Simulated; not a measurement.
All numbers below come from DFT PBE, scalar-relativistic, plane waves, PAW. Cutoff 420 eV, Γ-centred meshes of about 0.25 Å⁻¹ or finer for metals and 0.3 Å⁻¹ for insulators (2π included), Gaussian smearing. No spin polarisation.

All energies are static (0 K, no zero-point motion).

Compare these two cells of ZnBi2O2, each relaxed at this level.

A.

```cif
data_structure
_symmetry_space_group_name_H-M 'Pbam'
_symmetry_Int_Tables_number 55
_cell_length_a 4.6499
_cell_length_b 10.7995
_cell_length_c 4.6444
_cell_angle_alpha 90.000
_cell_angle_beta 90.000
_cell_angle_gamma 90.000
_cell_volume 233.23
loop_
_atom_site_label
_atom_site_type_symbol
_atom_site_symmetry_multiplicity
_atom_site_Wyckoff_symbol
_atom_site_fract_x
_atom_site_fract_y
_atom_site_fract_z
_atom_site_occupancy
Zn1 Zn 2 a 0.00000 0.00000 0.00000 1
Bi1 Bi 4 h 0.14394 0.34731 0.50000 1
O1 O 4 g 0.73967 0.12345 0.00000 1
```

B.

```cif
data_structure
_symmetry_space_group_name_H-M 'I4_1/amd:1'
_symmetry_Int_Tables_number 141
_cell_length_a 7.6210
_cell_length_b 7.6210
_cell_length_c 8.3613
_cell_angle_alpha 90.000
_cell_angle_beta 90.000
_cell_angle_gamma 90.000
_cell_volume 485.63
loop_
_atom_site_label
_atom_site_type_symbol
_atom_site_symmetry_multiplicity
_atom_site_Wyckoff_symbol
_atom_site_fract_x
_atom_site_fract_y
_atom_site_fract_z
_atom_site_occupancy
Zn1 Zn 4 a 0.00000 0.50000 0.25000 1
Bi1 Bi 8 d 0.50000 0.25000 0.12500 1
O1 O 8 e 0.00000 0.00000 0.21146 1
```

Question: Which would you expect to be lower, and how large is the difference?

Answer: B is lower, by 22 meV/atom. A has space group Pbam (No. 55), 23.3 Å³/atom and no gap on its mesh; B has space group I4_1/amd (No. 141), 24.3 Å³/atom and no gap. Counting O atoms around Bi and Zn (those within 1.25 times the shortest such distance or 1.15 times the sum of covalent radii, 1.27 where that leaves under three), A and B both have Zn 2, Bi 2. The lower one is the more open, so pressure narrows the difference. Both come from trial cells of a structure search, whose lowest cell (Ibam, 24.4 Å³/atom) lies 126 meV/atom below the lower of the two.

The k mesh leaves some 4 meV/atom of noise in the energy of each metallic cell. These runs have no spin–orbit coupling, which can matter for Bi. Cells relaxed within their symmetry can be saddle points. Some structure types and database cells were kept out of the candidates from the start, so a known form may be missing.

Time and hardware: 3 of the runs behind this (PBE cell relaxation; inputs of 10 atoms) needed 3.8 to 17 min of wall time each, on one thread of Arm Neoverse V2. Launch command: `dft run input.yaml --threads 1 --pin off --max-ram 2560MiB --backend cpu --events-out ev --progress --plain --runs-dir out`. The hosts were shared with other jobs. The program was a development build.
